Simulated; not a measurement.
All numbers below come from DFT PBE, scalar-relativistic, plane waves, PAW. All cells share a 420 eV cutoff and Γ-centred k meshes spaced at most about 0.3 Å⁻¹ (about 0.25 or finer for metals, 2π included). No spin polarisation.

All energies are static (0 K, no zero-point motion).

Two forms of HfZrSe4 were relaxed alike.

A.

```yaml
crystal:
  lattice:
    - [4.65243, 0.00000, 0.00000]
    - [0.00000, 4.65243, 0.00000]
    - [0.00000, 0.00000, 6.58600]
  atoms:
    - { symbol: Zr, position: [0.50000, 0.50000, 0.50000] }
    - { symbol: Hf, position: [0.00000, 0.00000, 0.00000] }
    - { symbol: Se, position: [0.50000, 0.00000, 0.75200] }
    - { symbol: Se, position: [0.00000, 0.50000, 0.24800] }
    - { symbol: Se, position: [0.50000, 0.00000, 0.24800] }
    - { symbol: Se, position: [0.00000, 0.50000, 0.75200] }
```

B.

```yaml
crystal:
  lattice:
    - [3.78552, 0.00000, 0.00000]
    - [-1.89276, 3.27835, 0.00000]
    - [0.00000, 0.00000, 13.92916]
  atoms:
    - { symbol: Zr, position: [0.00000, 0.00000, 0.00000] }
    - { symbol: Hf, position: [0.00000, 0.00000, 0.50000] }
    - { symbol: Se, position: [0.33333, 0.66667, 0.88594] }
    - { symbol: Se, position: [0.33333, 0.66667, 0.38727] }
    - { symbol: Se, position: [0.66667, 0.33333, 0.61273] }
    - { symbol: Se, position: [0.66667, 0.33333, 0.11406] }
```

Problem. Which would you expect to be lower, and how large is the difference?

Solution. B is lower, by 0.37 eV/atom. A has Zr and Hf ordered on fluorite sites, space group P4/mmm (No. 123), 23.8 Å³/atom and no gap on its mesh; B has Zr and Hf ordered on cadmium iodide sites, space group P-3m1 (No. 164), 28.8 Å³/atom and a gap of 0.43 eV. Counting Se atoms around Hf and Zr (those within 1.25 times the shortest such distance or 1.15 times the sum of covalent radii), A has Hf 8, Zr 8 and B has Hf 6, Zr 6. Both come from invented guesses.

Weakly bound directions are ill-defined at this level, which has no dispersion term (P-3m1), and this can change margins and order among such cells. Spin–orbit coupling, which can matter for Hf, is left out. Kohn–Sham gaps at this level usually fall short of measured ones. The zero gap of P4/mmm may come from the functional, which often closes small gaps. Cells relaxed within their symmetry can be saddle points.
